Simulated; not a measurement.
# Ge2Se2 slab: levels of theory

Aim: for Ge2Se2 slab, compare levels of theory; the runs are relaxing the atoms and single point.

Program: an electronic-structure code. Level of theory: DFT PBE+D3(BJ), scalar-relativistic, plane waves, PAW, and further levels as typed in the inputs. These are calculated values, not measurements.

### Step 1. The system as given

The structure is orthorhombic, space group Pmn2_1 (No. 31). The conventional cell has a = 3.830 Å, b = 16.784 Å, c = 4.380 Å, α = 90.00°, β = 90.00°, γ = 90.00°. Around Ge (site symmetry m) lie 3 Se at 2.54 to 2.59 Å. Se (site symmetry m) has 3 Ge at 2.54 to 2.59 Å as nearest neighbours.

Coordinates:

```cif
data_structure
_symmetry_space_group_name_H-M 'P 1'
_symmetry_Int_Tables_number 1
_cell_length_a 3.8300
_cell_length_b 4.3800
_cell_length_c 16.7838
_cell_angle_alpha 90.000
_cell_angle_beta 90.000
_cell_angle_gamma 90.000
_cell_volume 281.56
loop_
_atom_site_label
_atom_site_type_symbol
_atom_site_fract_x
_atom_site_fract_y
_atom_site_fract_z
_atom_site_occupancy
Ge1 Ge 0.75000 0.89400 0.41707 1
Se1 Se 0.25000 0.50300 0.43443 1
Se2 Se 0.75000 0.00300 0.56557 1
Ge2 Ge 0.25000 0.39400 0.58293 1
```

### Step 2. Relaxing the atoms: Ge2Se2 slab, no spin

The input, input.yaml:

```yaml
crystal:
  lattice:
    - [3.83, 0.0, 0.0]
    - [0.0, 4.38, 0.0]
    - [0.0, 0.0, 16.78382]
  atoms:
    - { symbol: Ge, position: [0.75, 0.894, 0.4170683432] }
    - { symbol: Se, position: [0.25, 0.503, 0.4344261318] }
    - { symbol: Se, position: [0.75, 0.003, 0.5655738682] }
    - { symbol: Ge, position: [0.25, 0.394, 0.5829316568] }
scf:
  occupations: { method: gaussian, width: 0.02 }
output:
  forces: true
  stress: false
  write_density: true
  write_potential: true
  elf: true
  volumetric_format: npy
kpoints:
  mp_grid: { grid: [8, 8, 1] }
hamiltonian:
  xc: pbe
  dispersion: d3bj
relax:
  f_tol: 0.01
  max_steps: 120
```

Launch:

```sh
> dft run input.yaml --threads 8 --pin off --max-ram 22528MiB --backend cpu --events-out ev --progress --plain --runs-dir out
```

What it wrote:

```text
Warning: RAYON_NUM_THREADS=8 ignored (pool sized by the plan → 8); use --threads N
Engine: dft, x86_64-unknown-linux-gnu
Pseudopotentials: kind: paw
Pseudopotential: Ge, paw, valence charge 14, recommended cutoff 420 eV (normal), Ge.paw
Pseudopotential: Se, paw, valence charge 16, recommended cutoff 420 eV (normal), Se.paw
Functional definition: PBE
  parameter kappa = 0.804
  parameter beta = 0.06672455060314922
  exchange = pbe_x(kappa = kappa, mu = beta*pi^2/3)
  correlation = pbe_c(beta = beta)
Crystal: 4 atoms, lattice volume = 281.555 Å³
Basis set: ecut = 420 eV, 5527 PW (Γ), exchange–correlation on 54×60×240 points (8 copies of the dense FFT grid, shifted against one another)
Bands: 36, of which v1, the nominal top of the filled ones, is band 30 counted from 1 (29 counted from 0)
Symmetry: 4 space group operations
Space group: Pmn21 (ITA 31), of the structure as read, at distance tolerance 6.6e-5 Å
k-points: 25 of 64 (time reversal used)
Non-local potential: Ge, projectors of the file, l = 0: 2, l = 1: 2, l = 2: 3, l = 3: 1
Non-local potential: Se, projectors of the file, l = 0: 2, l = 1: 2, l = 2: 3, l = 3: 1
PAW form: soft (Blöchl's): semilocal exchange-correlation on the pseudo side does not see the compensation charge
PAW one-centre angular grid: Ge, 590 points (default); XC on 64 Gauss nodes
PAW one-centre angular grid: Se, 590 points (default); XC on 64 Gauss nodes
Initial density: superposition of atomic densities (neutral atoms: chi_scale 0, normalization atom), corrected by the library's trained network
Initial wavefunctions: pseudopotential atomic-orbital guess
Functional: x = pbe(κ = 0.804, μ = 0.2195149727645171), c = pbe(β = 0.06672455060314922)
SCF iter   1: F=—  HF=-19529.799039 eV  |F-HF|=—  |Δ(HF+E_count)|=         —  Δρ=1.23e-3  dr2=7.23e-3  ethr=1.77e-3  ⟨swp⟩=7.4  Hψ=3782  notcnv=0
preconditioner: auto → Resta (q_TF=auto, 2.109 Å⁻¹)  ε∞=2.2  [insulator: Δε(μ)=1.195 eV  Ē_g=8.952 eV  σ=0.020 eV  W_gap=1.00  n_scr=42 (ndim 8)  ℏωp=9.9 eV  f_vac=0.631  D(μ)=0.00/eV (n_scr^D=0)  ε∞_Penn≈2.2  vacuum switching on, ρ_ref=5.8e-3 e/Å³]
SCF iter   2: F=—  HF=-19529.797680 eV  |F-HF|=—  |Δ(HF+E_count)|=   1.36e-3  Δρ=5.61e-4  dr2=1.56e-3  ethr=1.21e-5  ⟨swp⟩=3.0  Hψ=1859  notcnv=0  defer=42
SCF iter   3: F=—  HF=-19529.797967 eV  |F-HF|=—  |Δ(HF+E_count)|=   2.87e-4  Δρ=1.74e-4  dr2=1.45e-4  ethr=2.60e-6  ⟨swp⟩=3.2  Hψ=1697  notcnv=0  defer=42
SCF iter   4: F=—  HF=-19529.798021 eV  |F-HF|=—  |Δ(HF+E_count)|=   5.37e-5  Δρ=5.74e-5  dr2=1.46e-5  ethr=2.42e-7  ⟨swp⟩=2.0  Hψ=1631  notcnv=0  defer=42
iter 5 did not close the SCF: its close was put off for the readings that it lacked (scf_convergence_deferred on its scf_iter line)
SCF iter   5: F=-19529.798020 eV  HF=-19529.798020 eV  |F-HF|=1.21e-7  |Δ(HF+E_count)|=   1.09e-6  Δρ=2.41e-5  dr2=1.14e-6  ethr=2.43e-8  ⟨swp⟩=2.0  Hψ=1377  notcnv=0  defer=42
SCF iter   6: F=-19529.798020 eV  HF=-19529.798020 eV  |F-HF|=6.07e-8  |Δ(HF+E_count)|=   3.21e-7  Δρ=6.05e-6  dr2=1.33e-7  ethr=1.91e-9  ⟨swp⟩=7.3  Hψ=6352  notcnv=0
SCF 1 converged in 6 iterations: F = -19529.798020 eV  dr2 = 1.33e-7
relax step   1: F+E_penalty+E_count = -19529.79802004 eV  Δ(F+E_penalty+E_count) = +0.000e0 eV  max|allowed force component| = 1.500e-1 eV/Å  Δτ_max = 0.0000 Å  (6 SCF iters, dr2 threshold 2.50e-6 eV, accepted)
Initial density: handed on by an earlier stage of this run
Initial wavefunctions: those handed on with the density
iter 1 solved again at ethr=2.56e-5 eV; its pass at ethr=3.10e-3 eV (dr2=1.53e-2 eV) is discarded
SCF iter   1: F=—  HF=-19529.835433 eV  |F-HF|=—  |Δ(HF+E_count)|=         —  Δρ=2.66e-3  dr2=1.50e-2  ethr=2.56e-5  ⟨swp⟩=2.0  Hψ=3216  notcnv=0  defer=42
preconditioner: auto → Resta (q_TF=auto, 2.109 Å⁻¹)  ε∞=2.2  [insulator: Δε(μ)=1.124 eV  Ē_g=8.960 eV  σ=0.020 eV  W_gap=1.00  n_scr=42 (ndim 8)  ℏωp=9.9 eV  f_vac=0.633  D(μ)=0.00/eV (n_scr^D=0)  ε∞_Penn≈2.2  vacuum switching on, ρ_ref=5.8e-3 e/Å³]
SCF iter   2: F=—  HF=-19529.833643 eV  |F-HF|=—  |Δ(HF+E_count)|=   1.79e-3  Δρ=1.37e-3  dr2=3.51e-3  ethr=2.50e-5  ⟨swp⟩=2.0  Hψ=1026  notcnv=0  defer=42
SCF iter   3: F=—  HF=-19529.833500 eV  |F-HF|=—  |Δ(HF+E_count)|=   1.43e-4  Δρ=1.81e-4  dr2=1.25e-4  ethr=5.85e-6  ⟨swp⟩=2.4  Hψ=1141  notcnv=0  defer=42
SCF iter   4: F=—  HF=-19529.833428 eV  |F-HF|=—  |Δ(HF+E_count)|=   7.27e-5  Δρ=5.32e-5  dr2=6.74e-6  ethr=2.09e-7  ⟨swp⟩=2.0  Hψ=1622  notcnv=0  defer=42
SCF iter   5: F=-19529.833426 eV  HF=-19529.833427 eV  |F-HF|=5.96e-7  |Δ(HF+E_count)|=   8.87e-7  Δρ=1.93e-5  dr2=1.18e-6  ethr=2.34e-9  ⟨swp⟩=10.0  Hψ=7719  notcnv=0
SCF 2 converged in 5 iterations: F = -19529.833426 eV  dr2 = 1.18e-6
relax step   2: F+E_penalty+E_count = -19529.83342615 eV  Δ(F+E_penalty+E_count) = -3.541e-2 eV  max|allowed force component| = 9.736e-2 eV/Å  Δτ_max = 0.0824 Å  (5 SCF iters, dr2 threshold 1.41e-6 eV, accepted)
SCF iter   1: F=—  HF=-19529.825086 eV  |F-HF|=—  |Δ(HF+E_count)|=         —  Δρ=5.98e-3  dr2=7.32e-2  ethr=1.66e-3  ⟨swp⟩=5.9  Hψ=2588  notcnv=0  defer=2
preconditioner: auto → Resta (q_TF=auto, 2.109 Å⁻¹)  ε∞=2.2  [insulator: Δε(μ)=0.853 eV  Ē_g=8.894 eV  σ=0.020 eV  W_gap=1.00  n_scr=42 (ndim 8)  ℏωp=9.9 eV  f_vac=0.635  D(μ)=0.00/eV (n_scr^D=0)  ε∞_Penn≈2.2  vacuum switching on, ρ_ref=5.7e-3 e/Å³]
SCF iter   2: F=—  HF=-19529.818910 eV  |F-HF|=—  |Δ(HF+E_count)|=   6.18e-3  Δρ=3.18e-3  dr2=1.72e-2  ethr=1.22e-4  ⟨swp⟩=2.1  Hψ=1316  notcnv=0  defer=44
SCF iter   3: F=—  HF=-19529.819608 eV  |F-HF|=—  |Δ(HF+E_count)|=   6.98e-4  Δρ=5.46e-4  dr2=1.26e-3  ethr=2.87e-5  ⟨swp⟩=2.3  Hψ=1143  notcnv=0  defer=44
SCF iter   4: F=—  HF=-19529.819489 eV  |F-HF|=—  |Δ(HF+E_count)|=   1.19e-4  Δρ=1.21e-4  dr2=3.06e-5  ethr=2.10e-6  ⟨swp⟩=3.0  Hψ=1651  notcnv=0  defer=44
SCF iter   5: F=—  HF=-19529.819481 eV  |F-HF|=—  |Δ(HF+E_count)|=   8.06e-6  Δρ=4.41e-5  dr2=9.58e-6  ethr=5.10e-8  ⟨swp⟩=2.0  Hψ=1619  notcnv=0  defer=44
SCF iter   6: F=-19529.819478 eV  HF=-19529.819477 eV  |F-HF|=3.99e-7  |Δ(HF+E_count)|=   3.48e-6  Δρ=1.24e-5  dr2=3.54e-7  ethr=9.87e-10  ⟨swp⟩=8.2  Hψ=6577  notcnv=0
SCF 3 converged in 6 iterations: F = -19529.819478 eV  dr2 = 3.54e-7
relax step   3: F+E_penalty+E_count = -19529.81947763 eV  Δ(F+E_penalty+E_count) = +1.395e-2 eV  max|allowed force component| = 2.243e-1 eV/Å  Δτ_max = 0.1948 Å  (6 SCF iters, dr2 threshold 5.92e-7 eV, rejected (line search))
SCF iter   1: F=—  HF=-19529.855265 eV  |F-HF|=—  |Δ(HF+E_count)|=         —  Δρ=3.72e-3  dr2=2.55e-2  ethr=4.65e-4  ⟨swp⟩=4.7  Hψ=2366  notcnv=0  defer=39
preconditioner: auto → Resta (q_TF=auto, 2.109 Å⁻¹)  ε∞=2.2  [insulator: Δε(μ)=0.976 eV  Ē_g=8.959 eV  σ=0.020 eV  W_gap=1.00  n_scr=42 (ndim 8)  ℏωp=9.9 eV  f_vac=0.633  D(μ)=0.00/eV (n_scr^D=0)  ε∞_Penn≈2.2  vacuum switching on, ρ_ref=5.8e-3 e/Å³]
SCF iter   2: F=—  HF=-19529.852862 eV  |F-HF|=—  |Δ(HF+E_count)|=   2.40e-3  Δρ=2.01e-3  dr2=7.24e-3  ethr=4.25e-5  ⟨swp⟩=2.1  Hψ=1274  notcnv=0  defer=42
SCF iter   3: F=—  HF=-19529.853128 eV  |F-HF|=—  |Δ(HF+E_count)|=   2.66e-4  Δρ=4.92e-4  dr2=1.16e-3  ethr=1.21e-5  ⟨swp⟩=3.0  Hψ=1716  notcnv=0  defer=42
SCF iter   4: F=—  HF=-19529.852641 eV  |F-HF|=—  |Δ(HF+E_count)|=   4.87e-4  Δρ=1.03e-4  dr2=2.30e-5  ethr=1.94e-6  ⟨swp⟩=2.0  Hψ=1703  notcnv=0  defer=42
SCF iter   5: F=—  HF=-19529.852611 eV  |F-HF|=—  |Δ(HF+E_count)|=   2.93e-5  Δρ=2.79e-5  dr2=4.38e-6  ethr=3.83e-8  ⟨swp⟩=2.0  Hψ=1378  notcnv=0  defer=42
SCF iter   6: F=—  HF=-19529.852611 eV  |F-HF|=—  |Δ(HF+E_count)|=   7.64e-7  Δρ=1.01e-5  dr2=2.38e-7  ethr=7.30e-9  ⟨swp⟩=2.0  Hψ=1357  notcnv=0  defer=42
SCF iter   7: F=-19529.852611 eV  HF=-19529.852611 eV  |F-HF|=2.49e-8  |Δ(HF+E_count)|=   2.50e-7  Δρ=1.98e-6  dr2=1.15e-8  ethr=1.67e-10  ⟨swp⟩=9.1  Hψ=5594  notcnv=0
SCF 4 converged in 7 iterations: F = -19529.852611 eV  dr2 = 1.15e-8
relax step   4: F+E_penalty+E_count = -19529.85261082 eV  Δ(F+E_penalty+E_count) = -1.918e-2 eV  max|allowed force component| = 3.812e-2 eV/Å  Δτ_max = 0.0775 Å  (7 SCF iters, accepted)
SCF iter   1: F=—  HF=-19529.850446 eV  |F-HF|=—  |Δ(HF+E_count)|=         —  Δρ=1.20e-3  dr2=4.56e-3  ethr=2.71e-5  ⟨swp⟩=4.9  Hψ=2237  notcnv=0  defer=45
preconditioner: auto → Resta (q_TF=auto, 2.109 Å⁻¹)  ε∞=2.2  [insulator: Δε(μ)=1.043 eV  Ē_g=8.985 eV  σ=0.020 eV  W_gap=1.00  n_scr=42 (ndim 8)  ℏωp=9.9 eV  f_vac=0.634  D(μ)=0.00/eV (n_scr^D=0)  ε∞_Penn≈2.2  vacuum switching on, ρ_ref=5.9e-3 e/Å³]
SCF iter   2: F=—  HF=-19529.849442 eV  |F-HF|=—  |Δ(HF+E_count)|=   1.00e-3  Δρ=6.07e-4  dr2=7.02e-4  ethr=7.60e-6  ⟨swp⟩=2.0  Hψ=1339  notcnv=0  defer=45
SCF iter   3: F=—  HF=-19529.849365 eV  |F-HF|=—  |Δ(HF+E_count)|=   7.68e-5  Δρ=1.83e-4  dr2=8.04e-5  ethr=1.17e-6  ⟨swp⟩=3.0  Hψ=1621  notcnv=0  defer=45
SCF iter   4: F=—  HF=-19529.849284 eV  |F-HF|=—  |Δ(HF+E_count)|=   8.07e-5  Δρ=4.18e-5  dr2=4.70e-6  ethr=1.34e-7  ⟨swp⟩=2.0  Hψ=1605  notcnv=0  defer=45
SCF iter   5: F=—  HF=-19529.849284 eV  |F-HF|=—  |Δ(HF+E_count)|=   1.33e-7  Δρ=1.07e-5  dr2=2.91e-7  ethr=7.83e-9  ⟨swp⟩=2.0  Hψ=1346  notcnv=0  defer=45
SCF iter   6: F=-19529.849285 eV  HF=-19529.849284 eV  |F-HF|=5.47e-8  |Δ(HF+E_count)|=   2.59e-7  Δρ=3.00e-6  dr2=3.30e-8  ethr=3.71e-10  ⟨swp⟩=9.2  Hψ=5657  notcnv=0
SCF 5 converged in 6 iterations: F = -19529.849285 eV  dr2 = 3.30e-8
relax step   5: F+E_penalty+E_count = -19529.84928454 eV  Δ(F+E_penalty+E_count) = +3.326e-3 eV  max|allowed force component| = 1.361e-1 eV/Å  Δτ_max = 0.0322 Å  (6 SCF iters, dr2 threshold 2.23e-7 eV, rejected (line search))
SCF iter   1: F=—  HF=-19529.854564 eV  |F-HF|=—  |Δ(HF+E_count)|=         —  Δρ=8.02e-4  dr2=2.54e-3  ethr=2.93e-5  ⟨swp⟩=3.4  Hψ=1774  notcnv=0  defer=44
preconditioner: auto → Resta (q_TF=auto, 2.109 Å⁻¹)  ε∞=2.2  [insulator: Δε(μ)=0.963 eV  Ē_g=8.956 eV  σ=0.020 eV  W_gap=1.00  n_scr=42 (ndim 8)  ℏωp=9.9 eV  f_vac=0.633  D(μ)=0.00/eV (n_scr^D=0)  ε∞_Penn≈2.2  vacuum switching on, ρ_ref=5.8e-3 e/Å³]
SCF iter   2: F=—  HF=-19529.853956 eV  |F-HF|=—  |Δ(HF+E_count)|=   6.07e-4  Δρ=3.83e-4  dr2=3.15e-4  ethr=4.23e-6  ⟨swp⟩=2.0  Hψ=1357  notcnv=0  defer=44
SCF iter   3: F=—  HF=-19529.853912 eV  |F-HF|=—  |Δ(HF+E_count)|=   4.45e-5  Δρ=1.32e-4  dr2=4.35e-5  ethr=5.25e-7  ⟨swp⟩=3.0  Hψ=1606  notcnv=0  defer=44
SCF iter   4: F=—  HF=-19529.853862 eV  |F-HF|=—  |Δ(HF+E_count)|=   5.00e-5  Δρ=3.33e-5  dr2=2.86e-6  ethr=7.25e-8  ⟨swp⟩=3.0  Hψ=1606  notcnv=0  defer=44
SCF iter   5: F=—  HF=-19529.853862 eV  |F-HF|=—  |Δ(HF+E_count)|=   5.48e-7  Δρ=7.44e-6  dr2=1.53e-7  ethr=4.77e-9  ⟨swp⟩=3.0  Hψ=1364  notcnv=0  defer=44
SCF iter   6: F=-19529.853863 eV  HF=-19529.853863 eV  |F-HF|=2.02e-8  |Δ(HF+E_count)|=   1.90e-7  Δρ=2.00e-6  dr2=1.97e-8  ethr=1.67e-10  ⟨swp⟩=9.0  Hψ=5544  notcnv=0
SCF 6 converged in 6 iterations: F = -19529.853863 eV  dr2 = 1.97e-8
relax step   6: F+E_penalty+E_count = -19529.85386259 eV  Δ(F+E_penalty+E_count) = -1.252e-3 eV  max|allowed force component| = 1.089e-2 eV/Å  Δτ_max = 0.0157 Å  (6 SCF iters, accepted)
SCF iter   1: F=—  HF=-19529.853995 eV  |F-HF|=—  |Δ(HF+E_count)|=         —  Δρ=1.53e-4  dr2=4.57e-5  ethr=2.67e-6  ⟨swp⟩=2.5  Hψ=1670  notcnv=0  defer=44
preconditioner: auto → Resta (q_TF=auto, 2.109 Å⁻¹)  ε∞=2.2  [insulator: Δε(μ)=0.952 eV  Ē_g=8.950 eV  σ=0.020 eV  W_gap=1.00  n_scr=42 (ndim 8)  ℏωp=9.9 eV  f_vac=0.634  D(μ)=0.00/eV (n_scr^D=0)  ε∞_Penn≈2.2  vacuum switching on, ρ_ref=5.8e-3 e/Å³]
SCF iter   2: F=—  HF=-19529.853940 eV  |F-HF|=—  |Δ(HF+E_count)|=   5.49e-5  Δρ=8.28e-5  dr2=1.13e-5  ethr=7.62e-8  ⟨swp⟩=2.0  Hψ=1246  notcnv=0  defer=44
SCF iter   3: F=—  HF=-19529.853941 eV  |F-HF|=—  |Δ(HF+E_count)|=   3.53e-7  Δρ=1.70e-5  dr2=1.17e-6  ethr=1.89e-8  ⟨swp⟩=2.8  Hψ=1496  notcnv=0  defer=44
SCF iter   4: F=-19529.853940 eV  HF=-19529.853940 eV  |F-HF|=3.39e-8  |Δ(HF+E_count)|=   3.91e-7  Δρ=3.70e-6  dr2=3.27e-8  ethr=1.67e-10  ⟨swp⟩=7.1  Hψ=6101  notcnv=0
SCF 7 converged in 4 iterations: F = -19529.853940 eV  dr2 = 3.27e-8
relax step   7: F+E_penalty+E_count = -19529.85394016 eV  Δ(F+E_penalty+E_count) = -7.757e-5 eV  max|allowed force component| = 5.534e-4 eV/Å  Δτ_max = 0.0049 Å  (4 SCF iters, accepted)
NSCF: frozen V_eff on 25 k-points
the band table was solved once a step of the walk had ended and its energy, with any forces and stress, was formed, with the checks that follow a solve (4613 applications of the Hamiltonian). They found nothing against the state; the energy, forces and stress were not computed again (output.eigenvalues in the input reference)
WARN: The output density's exchange-correlation potential varies sharply where the density is thin. Do not read a vacuum level from v_tot or v_xc, or from such a field of the output density. On a cell that repeats whose density bears no net charge and no dipole along the vacuum's axis use v_es (v_loc + v_h of the components); under efield.dipole_correction with no amplitude use v_es + v_field, which holds any external_charges[].barrier, or the levels of the report's work_function block, which leave it out; under a non-zero efield.amplitude the vacuum is tilted and has no level; on a cell that repeats and bears such a dipole with no correction it is tilted too, and efield.dipole_correction with no amplitude gives each side of its ramp a level where efield: is served; in a cell that repeats whose density bears a net charge (total_charge, or a fill off its count) it is curved and has none; of a slab under crystal.periodic whose density bears no net charge use v_es, which has a level on each side, short of where the two are joined; of another it falls or rises all the way out and has none; of a slab beside external_charges read slab_vacuum_level instead, which it has where they leave it neutral. The grid or the basis barely resolves most such structure, and the values can differ between equally converged runs; as a rule a tighter scf.convergence.dr2_threshold does not remove it. Where the density itself ripples (under the LDA too) a higher basis.ecutwfc lessens it. The files hold the spikes' plane waves up to the density's cutoff. Files: v_tot_of_output_density and the like, and their columns of v_z.tsv (output.write_potential); v_xc_of_output_density and the like, and their columns of v_comp_z.tsv (output.write_potential_components). Measured: with its Gaussian average of σ = 0.25 Å subtracted twice, the exchange-correlation potential is over 0.1 eV at 30 of the grid points where the equally averaged density (valence and model cores) is under 1e-3 e/Å³, and 0.148 eV at the most among them, at an averaged density of 1.3e-8 e/Å³. The input density's (outcome.potential() and, of a run that writes arrays, v_tot and v_xc) is over 0.1 eV, so measured, at 8 points of its own thin density, 0.105 eV at the most. See output.write_potential in the manual, Limitations
SCF converged after 4 iterations
Free energy (F): -19529.853940 eV
Harris-Foulkes:  -19529.853940 eV  (|F-HF|=3.39e-8)
Internal energy: -19529.853940 eV  (E = F + TS)
E sigma→0 (E₀):  -19529.853940 eV
Fermi energy:    0.381617 eV
--- Per-component energies (eV) ---
  E_band       = -1567.584502
  E_kinetic    = 454.867967
  E_local      = -37917.726285  (includes V_loc(G=0)·N_el)
  E_nonlocal   = -363.176285
  E_hartree    = 18375.585791
  E_xc         = -358.410202
  E_vxc        = -323.414735  (∫ρ·V_xc dr)
  E_paw        = -7852.186265  (= ΣΔE_a)
  E_vpaw       = -169.315102  (= ΣTr[D̂ρ^β])
  E_aug_tail   = -0.000609  (compensation charges beyond the density's cutoff)
  E_ewald      = 8132.139777
  E_disp       = -0.947830  (pairwise vdW)
  E_smearing   = -0.000000  (= −TS)
  E_closure    = 0.000000  (closes the sum)
  Σ components = -19529.853940   (vs F -19529.853940, Δ=0.00e0)
--- Forces (eV/Å), atoms counted from 1 ---
  atom   1  Ge     0.00000000     0.00016379     0.00055340
  atom   2  Se    -0.00000000    -0.00015165    -0.00036437
  atom   3  Se    -0.00000000    -0.00015165     0.00036437
  atom   4  Ge     0.00000000     0.00016379    -0.00055340
  max |Σ_I F_I| component: 2.43e-5 eV/Å
--- Band table (eV; the first three rows and the last of 25) ---
  k-point 0: bands = ["-47.7834", "-47.7833", "-47.7825", "-47.7823", "-47.7578", "-47.7576", "-47.7501", "-47.7499", "-47.7433", "-47.7430", "-24.7652", "-24.7608", "-24.7588", "-24.7583", "-24.7391", "-24.7305", "-24.7257", "-24.7222", "-24.7177", "-24.7121", "-14.4294", "-13.0612", "-7.6568", "-6.0895", "-4.2948", "-3.9019", "-3.1790", "-2.2382", "-1.8467", "-0.9068", "1.2495", "2.6086", "3.3019", "3.7815", "3.9217", "4.5557"]
  k-point 1: bands = ["-47.7834", "-47.7833", "-47.7825", "-47.7823", "-47.7578", "-47.7576", "-47.7501", "-47.7499", "-47.7433", "-47.7430", "-24.7649", "-24.7608", "-24.7590", "-24.7585", "-24.7385", "-24.7305", "-24.7256", "-24.7223", "-24.7175", "-24.7123", "-14.3575", "-13.0648", "-7.8941", "-6.4389", "-4.2264", "-3.5611", "-3.0884", "-1.8119", "-1.8117", "-1.0401", "1.2940", "2.7350", "2.9322", "3.5279", "3.8968", "4.6717"]
  k-point 2: bands = ["-47.7834", "-47.7834", "-47.7824", "-47.7823", "-47.7578", "-47.7576", "-47.7500", "-47.7499", "-47.7433", "-47.7431", "-24.7642", "-24.7609", "-24.7596", "-24.7591", "-24.7368", "-24.7308", "-24.7253", "-24.7227", "-24.7170", "-24.7131", "-14.1524", "-13.1053", "-8.3182", "-7.1731", "-3.9785", "-2.8505", "-2.8298", "-1.7522", "-1.3657", "-0.9080", "1.5005", "2.0356", "2.8126", "2.8434", "3.9072", "4.1255"]
  k-point 24: bands = ["-47.7835", "-47.7835", "-47.7820", "-47.7820", "-47.7577", "-47.7577", "-47.7501", "-47.7501", "-47.7430", "-47.7430", "-24.7671", "-24.7671", "-24.7545", "-24.7545", "-24.7329", "-24.7329", "-24.7265", "-24.7265", "-24.7123", "-24.7123", "-12.9229", "-12.9229", "-7.9244", "-7.9244", "-5.1084", "-5.1084", "-4.0129", "-4.0129", "-1.9921", "-1.9921", "2.8895", "2.8895", "4.8867", "4.8867", "5.1626", "5.1626"]
--- Relaxed structure (7 steps of the walk, 5 accepted, 0 SCFs on fresh bases) ---
  F+E_penalty+E_count = -19529.85394016 eV   max|allowed force component| = 5.534e-4 eV/Å
  atoms:
    - { symbol: Ge, position: [0.7499999999999999, 0.9019010624823353, 0.42647057483855116] }
    - { symbol: Se, position: [0.24999999999999997, 0.4950989375176648, 0.4239385701574229] }
    - { symbol: Se, position: [0.7499999999999999, -0.0049010624823351955, 0.5760614298425771] }
    - { symbol: Ge, position: [0.24999999999999997, 0.40190106248233526, 0.5735294251614488] }
```

Run time: 16 s. Hardware: 8 threads of Intel Xeon Platinum 8259CL at 2.50GHz (Skylake/Cascade Lake), shared host; peak memory 1 GiB.

Step by step:

```csv
step,E - E(step 1) (eV/cell),largest force component (eV/Å)
1,0.0000,0.1500
2,-0.0354,0.0974
3,-0.0215,0.2243
4,-0.0546,0.0381
5,-0.0513,0.1361
6,-0.0558,0.0109
7,-0.0559,0.0006
```

Step 1 is the start. Steps 3, 5 were tried and not accepted.

Density in a lattice plane of the grid's cell (edges 4.38 and 16.78 Å, at 0.250 of the third edge), which holds Se and Ge.

Ten even steps from ' ' (0.00 e/Å³) to '@' (12.78 e/Å³):
```
            
            
            
            
            
            
            
    --..    
    ==::    
            
      ##    
      @@    
            
            
            
            
            
            
            
            
```
Columns run along the first of these edges and rows up along the second, over one cell in 6 and 20 even steps from the bottom left corner. Atoms in the plane (fractional): Se at (0.50, 0.42), Ge at (0.40, 0.57).

ELF in the same plane.

Ten even steps from '0' (0.00) to '9' (0.84):
```
000000
000000
000000
000000
000000
002400
018950
032470
131240
016740
049584
059583
019960
002310
000000
000000
000000
000000
000000
000000
```
Columns run along the first of these edges and rows up along the second, over one cell in 6 and 20 even steps from the bottom left corner. Atoms in the plane (fractional): Se at (0.50, 0.42), Ge at (0.40, 0.57).

Both are smooth fields of the valence electrons: close to the nuclei they are not physical.

Outside the cores ELF peaks at 0.86 beside Se, off the lines to its neighbours, 0.9 Å from Se; 0.86 beside Ge, off the lines to its neighbours, 1.4 Å from Ge; 0.79 on the Se–Ge line, 1.0 Å from Se.

(Part 1 of 2 ends here.)
